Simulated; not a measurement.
Computed with DFT PBE, scalar-relativistic, plane waves, PAW. All cells share a 420 eV cutoff and Γ-centred k meshes spaced about 0.3 Å⁻¹ or finer (0.25 for metals, 2π included). No spin polarisation.

These are static total energies at zero pressure.

Two relaxed structures of SrLu₄Ir₃:

A.

```
CELL_PARAMETERS angstrom
4.65800 0.00000 0.00000
0.00000 4.65800 0.00000
0.00000 0.00000 9.65141
ATOMIC_POSITIONS crystal
Sr 0.00000 0.00000 0.24700
Lu 0.50000 0.00000 0.90029
Lu 0.50000 0.00000 0.54858
Lu 0.00000 0.50000 0.90029
Lu 0.00000 0.50000 0.54858
Ir 0.00000 0.00000 0.73243
Ir 0.50000 0.50000 0.38600
Ir 0.50000 0.50000 0.73683
```

B.

```
CELL_PARAMETERS angstrom
4.61520 0.00000 0.00000
0.00000 4.61520 0.00000
0.00000 0.00000 9.31711
ATOMIC_POSITIONS crystal
Sr 0.50000 0.50000 0.50000
Lu 0.00000 0.50000 0.18346
Lu 0.50000 0.00000 0.18346
Lu 0.00000 0.50000 0.81654
Lu 0.50000 0.00000 0.81654
Ir 0.50000 0.50000 0.00000
Ir 0.00000 0.00000 0.35923
Ir 0.00000 0.00000 0.64077
```

Question: Which would you expect to be lower, and how large is the difference?

Answer: B is lower, by 122 meV/atom. A has space group P4mm (No. 99), 26.2 Å³/atom and no gap on its mesh; B has space group P4/mmm (No. 123), 24.8 Å³/atom and no gap. Counting all near atoms (those within 1.25 times the shortest distance at each site; a plus sign parts nearer from farther groups; a slash parts the counts of unlike sites), A has Sr 12, Lu 4+5/6+5, Ir 4+1/8+4/8+5 and B has Sr 16, Lu 4+5, Ir 5/8. The denser one is the lower, and pressure would at first widen the difference. In A, Sr has 4 Ir at 3.56 Å, 4 Lu at 3.73 Å and 4 Lu at 4.08 Å; Lu on its first site has 4 Ir at 2.81–2.84 Å, 5 Lu at 3.29–3.39 Å and 2 Sr at 4.08 Å; around Ir on its first site lie 8 Lu at 2.84–2.93 Å and 4 Ir at 3.29 Å; 3 more sites not described. In B, Sr has 8 Ir at 3.52 Å and 8 Lu at 3.74 Å; around Lu lie 4 Ir at 2.83–2.87 Å, 5 Lu at 3.26–3.42 Å and 2 Sr at 3.74 Å; around Ir on a site of symmetry 4/mmm lie 8 Lu at 2.87 Å; 1 more site not described. Both come from trial cells of a structure search.

Spin–orbit coupling, which can matter for Ir, is left out. Trial moments fell under 0.15 μB along the way in P4/mmm; another start might hold them. Cells relaxed within their symmetry can be saddle points.

Wall time of the runs with 8 atoms in the input, where recorded: PBE single point, 1.8 min; PBE cell relaxation (2 runs), 9.8 to 18 min each. They ran on one thread of Intel Xeon at 2.5 GHz (Skylake/Cascade Lake). Launch command: `dft run input.yaml --threads 1 --pin off --max-ram 2560MiB --backend cpu --events-out ev --progress --plain --runs-dir out`. The times give a sense of scale, and aren't a controlled comparison. The hosts were shared, and the program was a development build.
